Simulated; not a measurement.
KYO₂ (ordering on rocksalt) under strain

An ordered 4-atom cell of KYO₂ on the rocksalt lattice (R-3m), relaxed with r2SCAN. It is trigonal, R-3m (No. 166); conventional cell a = 3.456 Å, c = 18.582 Å, 16.02 Å³ an atom. Around K lie 6 O at 2.79 Å; around Y lie 6 O at 2.30 Å; around O lie 3 Y at 2.30 Å and 3 K at 2.79 Å.

The axes x, y and z are those of this cell:
```xyz
4
Lattice="1.7282 0.9978 6.1939 -1.7282 0.9978 6.1939 0.0000 -1.9955 6.1939" Properties=species:S:1:pos:R:3 pbc="T T T"
K     1.7282    0.9978    6.1939
Y     0.0000    0.0000    9.2908
O     0.0000    0.0000    4.2505
O     0.0000    0.0000   14.3310
```

Unstrained: The PBE gap is indirect, 4.057 eV (Γ to F), below the direct gap of 4.296 eV at F. With r2SCAN the valence top lies at Γ and the conduction bottom at F, 4.554 eV higher; the smallest vertical gap, at F, is 4.787 eV. With HSE06 the valence top lies at Γ and the conduction bottom at F, 5.621 eV higher; the smallest vertical gap, at Γ, is 5.812 eV. Meshes: PBE 8×8×8, r2SCAN 8×8×8, HSE06 6×6×6. Strains are changes of length per length, and xy shears are angles. After each strain the atoms were relaxed again with r2SCAN within the symmetry that the strain leaves, so tilts or polar shifts that break it weren't tested; points keep the names that they have in the unstrained zone. No spin polarisation. The prototype was imposed, so other structures may be more stable.

Changes of the least gap in eV (an overlap counts as a negative gap):
```json
{"strain": "uniaxial -2.38 % along x", "volume change (%)": "-2.4", "space group": "C2/m", "PBE": "-0.056", "r2SCAN": "-0.054", "HSE06": "-0.047", "energy rise, r2SCAN (meV/atom)": "6.1"}
{"strain": "xy shear, engineering strain (angle) +2.46 %", "volume change (%)": "0.0", "space group": "P-1", "PBE": "-0.066", "r2SCAN": "-0.071", "HSE06": "–", "energy rise, r2SCAN (meV/atom)": "2.2"}
```

Uniaxial -2.38 % along x, other directions held. HSE06: the gap goes from 5.621 to 5.574 eV (-0.047 eV); with r2SCAN the top three valence levels at Γ, grouped 2+1 from the top over 211 meV, become 1+1+1 over 277 meV. Stress change with r2SCAN, compression positive: xx +5.19, yy +1.42, zz +0.96, yz +0.16 GPa.

Xy shear, engineering strain (angle) +2.46 %. r2SCAN: the gap goes from 4.554 to 4.483 eV (-0.071 eV); with r2SCAN the top three valence levels at Γ, grouped 2+1 from the top over 211 meV, become 1+1+1 over 248 meV. Stress change with r2SCAN, compression positive: xx 0.00, yy +0.06, zz +0.01, xy -1.82, xz -0.11 GPa.

The splittings at Γ are without spin-orbit coupling, which regroups them where it is of like size or larger.

Run times: 11 timed runs behind this (inputs of 4 atoms) took 2.5 s to 2.5 min of wall time each (median 12 s), on 2 to 4 threads of Intel Xeon 6975P-C (Granite Rapids), where recorded. Among them: PBE band structure, 2.5 s on 2 threads; PBE single point (2 runs), 2.5 to 4.4 s each on 4 threads; r2SCAN single point (3 runs), 4.6 to 12 s each on 2 to 4 threads; PBE relaxation, 14 s on 2 threads; r2SCAN relaxation, 21 s on 2 threads; HSE06 single point (2 runs), 90 s to 2.5 min each on 2 to 4 threads. Launch command of the longest: `dft run input.yaml --threads 2 --pin off --max-ram 2211MiB --backend cpu --events-out ev --progress --plain --runs-dir out`. Each time covers all that its run computed. Some hosts were shared, and the program was a development build.
